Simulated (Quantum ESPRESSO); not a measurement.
# LiP (R3m) in Quantum ESPRESSO: settings compared

The runs below take LiP through equation of state, band structure, with PBE+D2, PBE+D3M(BJ).

Everything below comes from runs of Quantum ESPRESSO 7.5. Logs are shortened: lines on timing, memory, paths and dates and some standing lists are left out, and cuts for length are marked.

## 1. Starting point

It takes space group R3m (No. 160, trigonal). The conventional cell has a = 3.495 Å, b = 3.495 Å, c = 9.209 Å, α = 90.00°, β = 90.00°, γ = 120.00°. Li (site symmetry 3m) is surrounded by 3 P at 2.35 Å. P (site symmetry 3m) is surrounded by 3 Li at 2.35 Å.

The cell was built by a generator and needn't be a form met in nature.

## 2. Equation of state, PBE+D2

The input, run.py:

```python
import numpy as np
from ase.calculators.espresso import Espresso, EspressoProfile
from ase.io import read

atoms = read('POSCAR')

input_data = {
    'control': {'calculation': 'scf', 'prefix': 'pwscf', 'outdir': './tmp', 'tprnfor': True, 'tstress': True, 'disk_io': 'nowf'},
    'system': {'ecutwfc': 67.0, 'nbnd': 9, 'occupations': 'tetrahedra', 'vdw_corr': 'grimme-d2'},
    'electrons': {'conv_thr': 4e-10, 'electron_maxstep': 120, 'mixing_beta': 0.5},
}
pseudopotentials = {'P': '15_P_5_1.8_1.9_pbe_n_v1.0.upf', 'Li': '03_Li_3_1.6_1.6_pbe_v1.0.upf'}
profile = EspressoProfile(command='pw.x', pseudo_dir='pseudo')
dft = Espresso(profile=profile, input_data=input_data, pseudopotentials=pseudopotentials, kpts=(9, 9, 9), koffset=(0, 0, 0))
atoms.calc = dft

from ase.eos import EquationOfState
from ase.units import GPa
cell, v, e = atoms.cell.copy(), [], []
for x in [0.94, 0.96, 0.98, 1.0, 1.02, 1.04, 1.06]:
    atoms.set_cell(cell * x ** (1 / 3), scale_atoms=True)
    v.append(atoms.get_volume() / len(atoms))
    e.append(atoms.get_potential_energy() / len(atoms))
    print(f'V {v[-1]:.6f} A^3/atom  E {e[-1]:.8f} eV/atom')
v0, e0, b0 = EquationOfState(v, e, eos='birchmurnaghan').fit()
print(f'V0 {v0:.5f} A^3/atom  E0 {e0:.6f} eV/atom  B0 {b0 / GPa:.2f} GPa')
```

The input, POSCAR:

```
LiP
1.0
    1.7475605200      1.0089545400      3.0696303400
   -1.7475605200      1.0089545400      3.0696303400
    0.0000000000     -2.0179090700      3.0696303400
Li P
1 1
Direct
    0.0077768000      0.0077768000      0.0077768000
    0.4712231800      0.4712231800      0.4712231800
```

Potentials or basis: SPMS 1.0 PBE.

Started as:

```console
$ OMP_NUM_THREADS=1 python run.py
```

The log of the run:

```text
V 15.262969 A^3/atom  E -190.26896244 eV/atom
V 15.587713 A^3/atom  E -190.27360464 eV/atom
V 15.912457 A^3/atom  E -190.27598434 eV/atom
V 16.237201 A^3/atom  E -190.27633040 eV/atom
V 16.561945 A^3/atom  E -190.27485031 eV/atom
V 16.886689 A^3/atom  E -190.27172821 eV/atom
V 17.211433 A^3/atom  E -190.26712969 eV/atom
V0 16.13237 A^3/atom  E0 -190.276428 eV/atom  B0 46.29 GPa
```

espresso.pwi:

```text
&CONTROL
   calculation      = 'scf'
   tstress          = .true.
   tprnfor          = .true.
   outdir           = './tmp'
   prefix           = 'pwscf'
   disk_io          = 'nowf'
   pseudo_dir       = 'pseudo'
/
&SYSTEM
   nbnd             = 9
   ecutwfc          = 67.0
   occupations      = 'tetrahedra'
   vdw_corr         = 'grimme-d2'
   ntyp             = 2
   nat              = 2
   ibrav            = 0
/
&ELECTRONS
   electron_maxstep = 120
   conv_thr         = 4e-10
   mixing_beta      = 0.5
/
&IONS
/
&CELL
/
&FCP
/
&RISM
/
ATOMIC_SPECIES
Li 6.94 03_Li_3_1.6_1.6_pbe_v1.0.upf
P 30.973761998 15_P_5_1.8_1.9_pbe_n_v1.0.upf

K_POINTS automatic
9 9 9  0 0 0

CELL_PARAMETERS angstrom
1.78183511415084 1.02874298622511 3.12983445476027
-1.78183511415084 1.02874298622511 3.12983445476027
0.00000000000000 -2.05748596225409 3.12983445476027

ATOMIC_POSITIONS angstrom
Li -0.0000000000 0.0000000001 0.0730202898  
P -0.0000000000 0.0000000048 4.4245516339
```

espresso.pwo:

```text
This program is part of the open-source Quantum ESPRESSO suite
     for quantum simulation of materials; please cite
         "P. Giannozzi et al., J. Phys.:Condens. Matter 21 395502 (2009);
         "P. Giannozzi et al., J. Phys.:Condens. Matter 29 465901 (2017);
         "P. Giannozzi et al., J. Chem. Phys. 152 154105 (2020);
     in publications or presentations arising from this work. More details at

Warning: card &CELL ignored
Warning: card &FCP ignored
Warning: card &RISM ignored

     Message from routine iosys:
     BEWARE:  force calculation with tetrahedra (not recommanded)
     Message from routine iosys:
     BEWARE: stress calculation with tetrahedra (not recommanded)
     Message from routine setup:
     using ibrav=0 with symmetry is DISCOURAGED, use correct ibrav instead

     G-vector sticks info
     --------------------
     sticks:   dense  smooth     PW     G-vecs:    dense   smooth      PW
     Sum         897     897    283                17329    17329    2999

     Using Slab Decomposition

     bravais-lattice index     =            0
     lattice parameter (alat)  =       7.0781  a.u.
     unit-cell volume          =     232.2970 (a.u.)^3
     number of atoms/cell      =            2
     number of atomic types    =            2
     number of electrons       =         8.00
     number of Kohn-Sham states=            9
     kinetic-energy cutoff     =      67.0000  Ry
     charge density cutoff     =     268.0000  Ry
     scf convergence threshold =      4.0E-10
     mixing beta               =       0.5000
     number of iterations used =            8  plain     mixing
     Exchange-correlation= PBE
                           (   1   4   3   4   0   0   0)

     celldm(1)=   7.078055  celldm(2)=   0.000000  celldm(3)=   0.000000
     celldm(4)=   0.000000  celldm(5)=   0.000000  celldm(6)=   0.000000

     crystal axes: (cart. coord. in units of alat)
               a(1) = (   0.475721   0.274658   0.835615 )
[... 33 lines left out ...]

      6 Sym. Ops. (no inversion) found

   Cartesian axes

     site n.     atom                  positions (alat units)
         1        Li     tau(   1) = (  -0.0000000   0.0000000   0.0194952  )
         2        P      tau(   2) = (  -0.0000000   0.0000000   1.1812836  )

     -------------------------------------------------
     Parameters for Dispersion (Grimme-D2) Correction:
     -------------------------------------------------
       atom      VdW radius       C_6

        Li         1.559         55.853
        P          3.222        271.980

     number of k points=    85 (tetrahedron method)
                       cart. coord. in units 2pi/alat
        k(    1) = (   0.0000000   0.0000000   0.0000000), wk =   0.0027435
        k(    2) = (   0.0000000  -0.1348480   0.0443231), wk =   0.0164609
        k(    3) = (   0.0000000  -0.2696960   0.0886462), wk =   0.0164609
        k(    4) = (   0.0000000  -0.4045439   0.1329693), wk =   0.0164609
        k(    5) = (   0.0000000  -0.5393919   0.1772923), wk =   0.0164609
        k(    6) = (  -0.1167818  -0.0674240   0.0886462), wk =   0.0164609
[... 77 lines left out ...]
        k(   84) = (   0.0000000  -0.0000000   0.5318770), wk =   0.0054870
        k(   85) = (  -0.0000000   1.0787838   0.1772923), wk =   0.0164609

     Dense  grid:    17329 G-vectors     FFT dimensions: (  40,  40,  40)

     Initial potential from superposition of free atoms

     starting charge       7.9953, renormalised to       8.0000
     Starting wfcs are    6 randomized atomic wfcs +    3 random wfcs

     Self-consistent Calculation

     iteration #  1     ecut=    67.00 Ry     beta= 0.50
     Davidson diagonalization with overlap
     ethr =  1.00E-02,  avg # of iterations =  5.6

     Threshold (ethr) on eigenvalues was too large:
     Diagonalizing with lowered threshold

     Davidson diagonalization with overlap
     ethr =  5.06E-05,  avg # of iterations =  5.2

     total energy              =     -27.96822161 Ry
     estimated scf accuracy    <       0.00418890 Ry
[... 36 lines left out ...]
     iteration #  7     ecut=    67.00 Ry     beta= 0.50
     Davidson diagonalization with overlap
     ethr =  4.01E-11,  avg # of iterations =  2.3

     End of self-consistent calculation

          k = 0.0000 0.0000 0.0000 (  2145 PWs)   bands (ev):

   -41.1500  -6.8375   4.8990   5.4281   5.4281  10.4263  12.1070  12.6989
    12.6989
[... 418 lines left out ...]
   -41.1477  -5.5580   0.3636   4.2264   4.8915  10.1761  11.1860  11.2374
    15.6288

     the Fermi energy is     3.7179 ev

!    total energy              =     -27.96875464 Ry
     estimated scf accuracy    <          5.8E-11 Ry

     The total energy is the sum of the following terms:
     one-electron contribution =      -5.33399354 Ry
     hartree contribution      =       3.78342943 Ry
     xc contribution           =      -7.18159335 Ry
     ewald contribution        =     -19.19893229 Ry
     Dispersion Correction     =      -0.03766490 Ry

     convergence has been achieved in   7 iterations

     Forces acting on atoms (cartesian axes, Ry/au):

     atom    1 type  1   force =    -0.00000000    0.00000000   -0.05431200
     atom    2 type  2   force =     0.00000000   -0.00000000    0.05431200

     Total force =     0.076809     Total SCF correction =     0.000006

     Computing stress (Cartesian axis) and pressure

          total   stress  (Ry/bohr**3)                   (kbar)     P=      -25.45
  -0.00015880   0.00000000   0.00000000          -23.36        0.00        0.00
  -0.00000000  -0.00015880   0.00000000           -0.00      -23.36        0.00
  -0.00000000   0.00000000  -0.00020149           -0.00        0.00      -29.64

=------------------------------------------------------------------------------=
   JOB DONE.
=------------------------------------------------------------------------------=
```

It took 1.7 min on 1 thread of Intel Xeon Platinum 8488C (Sapphire Rapids), shared host; peak memory 0.08 GiB.

What came out:

```
Equilibrium volume                        : 16.13 Å³/atom
Bulk modulus at fixed shape and positions : 46 GPa
Pressure derivative of the bulk modulus   : 4.3
```

Energy against volume, from the lowest point:
```
volume (Å³/atom)  energy (meV/atom)
          15.263               7.37
          15.588               2.73
          15.912               0.35
          16.237               0.00
          16.562               1.48
          16.887               4.60
          17.211               9.20
```

Caveat: the cell was scaled at fixed shape and fractional positions, which overstates the stiffness of a crystal with free parameters, most of all of layers and chains.

## 3. Band structure, PBE+D3M(BJ)

The input, pw.in:

```
&CONTROL
  calculation = 'scf'
  prefix = 'pwscf'
  outdir = './tmp'
  pseudo_dir = './pseudo'
  tprnfor = .true.
  tstress = .true.
  disk_io = 'low'
/
&SYSTEM
  ibrav = 0
  nat = 2
  ntyp = 2
  ecutwfc = 36
  ecutrho = 216
  nbnd = 9
  occupations = 'smearing'
  smearing = 'fd'
  degauss = 0.00367493
  vdw_corr = 'grimme-d3'
  dftd3_version = 6
/
&ELECTRONS
  conv_thr = 4d-10
  electron_maxstep = 120
  mixing_beta = 0.5
/
ATOMIC_SPECIES
Li     6.9400 Li.GGA_PBE-JTH.UPF
P     30.9738 P.GGA_PBE-JTH.UPF
CELL_PARAMETERS angstrom
   1.7475605200    1.0089545400    3.0696303400
  -1.7475605200    1.0089545400    3.0696303400
   0.0000000000   -2.0179090700    3.0696303400
ATOMIC_POSITIONS angstrom
Li     0.0000000000    0.0000000001    0.0716157037
P      0.0000000000    0.0000000047    4.3394429107
K_POINTS automatic
9 9 9 0 0 0
```

The input, bands.in:

```
&CONTROL
  calculation = 'bands'
  prefix = 'pwscf'
  outdir = './tmp'
  pseudo_dir = './pseudo'
  disk_io = 'low'
  verbosity = 'high'
/
&SYSTEM
  ibrav = 0
  nat = 2
  ntyp = 2
  ecutwfc = 36
  ecutrho = 216
  nbnd = 9
  occupations = 'smearing'
  smearing = 'fd'
  degauss = 0.00367493
  vdw_corr = 'grimme-d3'
  dftd3_version = 6
/
&ELECTRONS
  conv_thr = 1d-08
  electron_maxstep = 120
  mixing_beta = 0.5
  diago_full_acc = .true.
/
ATOMIC_SPECIES
Li     6.9400 Li.GGA_PBE-JTH.UPF
P     30.9738 P.GGA_PBE-JTH.UPF
CELL_PARAMETERS angstrom
   1.7475605200    1.0089545400    3.0696303400
  -1.7475605200    1.0089545400    3.0696303400
   0.0000000000   -2.0179090700    3.0696303400
ATOMIC_POSITIONS angstrom
Li     0.0000000000    0.0000000001    0.0716157037
P      0.0000000000    0.0000000047    4.3394429107
K_POINTS crystal
60
 0.0000000000  0.0000000000  0.0000000000 1
 0.0625000000  0.0000000000  0.0000000000 1
 0.1250000000  0.0000000000  0.0000000000 1
 0.1875000000  0.0000000000  0.0000000000 1
 0.2500000000  0.0000000000  0.0000000000 1
 0.3125000000  0.0000000000  0.0000000000 1
 0.3750000000  0.0000000000  0.0000000000 1
 0.4375000000  0.0000000000  0.0000000000 1
 0.5000000000  0.0000000000  0.0000000000 1
 0.5000000000  0.0397818480 -0.0397818480 1
 0.5000000000  0.0795636960 -0.0795636960 1
 0.5000000000  0.1193455441 -0.1193455441 1
 0.5000000000  0.1591273921 -0.1591273921 1
 0.5000000000  0.1989092401 -0.1989092401 1
 0.5000000000  0.2386910881 -0.2386910881 1
 0.7613089119  0.5000000000  0.2386910881 1
 0.7177574266  0.5000000000  0.2822425734 1
 0.6742059412  0.5000000000  0.3257940588 1
 0.6306544559  0.5000000000  0.3693455441 1
 0.5871029706  0.5000000000  0.4128970294 1
 0.5435514853  0.5000000000  0.4564485147 1
 0.5000000000  0.5000000000  0.5000000000 1
 0.4285714286  0.4285714286  0.4285714286 1
 0.3571428571  0.3571428571  0.3571428571 1
 0.2857142857  0.2857142857  0.2857142857 1
 0.2142857143  0.2142857143  0.2142857143 1
 0.1428571429  0.1428571429  0.1428571429 1
 0.0714285714  0.0714285714  0.0714285714 1
 0.0000000000  0.0000000000  0.0000000000 1
 0.0369345544  0.0000000000 -0.0369345544 1
 0.0738691088  0.0000000000 -0.0738691088 1
 0.1108036632  0.0000000000 -0.1108036632 1
 0.1477382176  0.0000000000 -0.1477382176 1
 0.1846727720  0.0000000000 -0.1846727720 1
 0.2216073264  0.0000000000 -0.2216073264 1
 0.2585418808  0.0000000000 -0.2585418808 1
 0.2954764353  0.0000000000 -0.2954764353 1
 0.3324109897  0.0000000000 -0.3324109897 1
 0.3693455441  0.0000000000 -0.3693455441 1
 0.6306544559  0.3693455441  0.0000000000 1
 0.5871029706  0.4128970294  0.0000000000 1
 0.5435514853  0.4564485147  0.0000000000 1
 0.5000000000  0.5000000000  0.0000000000 1
 0.5435514853  0.5435514853  0.0795636960 1
 0.5871029706  0.5871029706  0.1591273921 1
 0.6306544559  0.6306544559  0.2386910881 1
 0.6119895337  0.6119895337  0.2760209327 1
 0.5933246114  0.5933246114  0.3133507772 1
 0.5746596891  0.5746596891  0.3506806218 1
 0.5559947668  0.5559947668  0.3880104663 1
 0.5373298446  0.5373298446  0.4253403109 1
 0.5186649223  0.5186649223  0.4626701554 1
 0.5000000000  0.5000000000  0.5000000000 1
 0.5000000000  0.0000000000  0.0000000000 1
 0.5435514853  0.0615575907  0.0615575907 1
 0.5871029706  0.1231151814  0.1231151814 1
 0.6306544559  0.1846727720  0.1846727720 1
 0.6742059412  0.2462303627  0.2462303627 1
 0.7177574266  0.3077879534  0.3077879534 1
 0.7613089119  0.3693455441  0.3693455441 1
```

Potentials or basis: JTH 2.0 PBE.

Started as:

```console
$ OMP_NUM_THREADS=1 pw.x -in pw.in > pw.out
$ OMP_NUM_THREADS=1 pw.x -in bands.in > bands.out
```

Run time: 13 s. Hardware: 1 thread of Intel Xeon Platinum 8488C (Sapphire Rapids), shared host; peak memory 0.09 GiB.

It converged, with:

```
Free energy            : -960.7574 eV
Pressure               : -6.0 GPa
Largest force          : 1.283 eV/Å
Band gap on the k mesh : none (metal or under the smearing width)
```

Forces on the atoms (eV/Å):
```
Li   0.000  0.000 -1.283
P    0.000  0.000  1.283
```

Stress tensor (GPa, compression positive):
```
-6.37  0.00  0.00
 0.00 -6.37  0.00
 0.00  0.00 -5.27
```

Levels at the corners of the path, in eV from the Fermi level:
```tsv
point	band 2	band 3	band 4	band 5	band 6	band 7
Γ	-10.81	1.27	1.85	1.85	6.97	8.76
L	-9.14	-3.61	0.89	1.05	5.40	6.41
B1	-8.42	-2.75	-2.52	-0.73	7.01	8.61
B	-8.42	-2.75	-2.52	-0.73	7.01	8.61
Z	-9.53	-3.71	1.49	1.49	6.33	7.05
Γ	-10.81	1.27	1.85	1.85	6.97	8.76
X	-8.46	-3.13	-2.05	-0.32	5.18	8.92
Q	-8.46	-3.13	-2.05	-0.32	5.18	8.92
F	-8.41	-3.79	-0.88	-0.40	4.69	5.68
P1	-8.55	-3.29	-1.96	0.02	5.81	7.39
Z	-9.53	-3.71	1.49	1.49	6.33	7.05
L	-9.14	-3.61	0.89	1.05	5.40	6.41
P	-8.55	-3.29	-1.96	0.02	5.81	7.39
```

Caveat: the cutoff is low for these files, which shifts pressure and relaxed volume; pairwise dispersion overbinds metals, which lowers pressure and volume; forces of over 1 eV/Å show positions far from the minimum, so gaps and moduli don't describe the material at rest.
